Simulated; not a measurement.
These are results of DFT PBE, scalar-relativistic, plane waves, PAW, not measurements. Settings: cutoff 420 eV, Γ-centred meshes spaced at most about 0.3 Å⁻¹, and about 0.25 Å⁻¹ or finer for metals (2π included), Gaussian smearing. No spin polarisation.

These are static total energies at zero pressure.

Two relaxed structures of HfZr₃Te₈:

A.

```cif
data_structure
_symmetry_space_group_name_H-M 'P2/m'
_symmetry_Int_Tables_number 10
_cell_length_a 6.8890
_cell_length_b 7.9435
_cell_length_c 7.0778
_cell_angle_alpha 90.000
_cell_angle_beta 90.015
_cell_angle_gamma 90.000
_cell_volume 387.32
loop_
_atom_site_label
_atom_site_type_symbol
_atom_site_symmetry_multiplicity
_atom_site_Wyckoff_symbol
_atom_site_fract_x
_atom_site_fract_y
_atom_site_fract_z
_atom_site_occupancy
Zr1 Zr 2 i 0.00000 0.25042 0.00000 1
Zr2 Zr 1 e 0.50000 0.50000 0.00000 1
Hf1 Hf 1 d 0.50000 0.00000 0.00000 1
Te1 Te 2 n 0.16681 0.50000 0.25433 1
Te2 Te 4 o 0.66597 0.24849 0.25297 1
Te3 Te 2 m 0.16922 0.00000 0.25276 1
```

B.

```cif
data_structure
_symmetry_space_group_name_H-M 'P-3m1'
_symmetry_Int_Tables_number 164
_cell_length_a 7.9400
_cell_length_b 7.9400
_cell_length_c 7.0950
_cell_angle_alpha 90.000
_cell_angle_beta 90.000
_cell_angle_gamma 120.000
_cell_volume 387.36
loop_
_atom_site_label
_atom_site_type_symbol
_atom_site_symmetry_multiplicity
_atom_site_Wyckoff_symbol
_atom_site_fract_x
_atom_site_fract_y
_atom_site_fract_z
_atom_site_occupancy
Zr1 Zr 3 e 0.00000 0.50000 0.00000 1
Hf1 Hf 1 a 0.00000 0.00000 0.00000 1
Te1 Te 6 i 0.16566 0.33132 0.25289 1
Te2 Te 2 d 0.66667 0.33333 0.25406 1
```

Question: Which placement of the atoms is lower in energy, and by how much?

Answer: They are level within the accuracy (under 1 meV/atom apart). The two share one framework of sites and differ in which element sits where. A has Zr and Hf ordered on cadmium iodide sites, space group P2/m (No. 10), 32.3 Å³/atom and no gap on its mesh; B has Zr and Hf ordered on cadmium iodide sites, space group P-3m1 (No. 164), 32.3 Å³/atom and no gap. Counting Te atoms around Hf and Zr (those within 1.25 times the shortest such distance or 1.15 times the sum of covalent radii, 1.27 where that leaves under three), A and B both have Hf 6, Zr 6. In A, around Zr on a site of symmetry 2 lie 6 Te at 2.91–2.92 Å; Hf has 6 Te at 2.90 Å; Te on a site of symmetry m is surrounded by 3 Zr at 2.91–2.92 Å; 3 more sites not described. In B, around Zr lie 6 Te at 2.92 Å; around Hf lie 6 Te at 2.90 Å; Te on a site of symmetry m is surrounded by 1 Hf at 2.90 Å and 2 Zr at 2.92 Å; 1 more site not described. Both come from invented guesses. Shaken at random and relaxed again, A came back. Shaken at random and relaxed again, B came back.

For metals, differences of a few meV/atom aren't resolved. No dispersion correction is applied, so the spacing and binding between layers, chains or molecules are poorly described (P2/m, P-3m1), and this can change margins and order among such cells. Spin–orbit coupling, which can matter for Hf and Te, is left out.
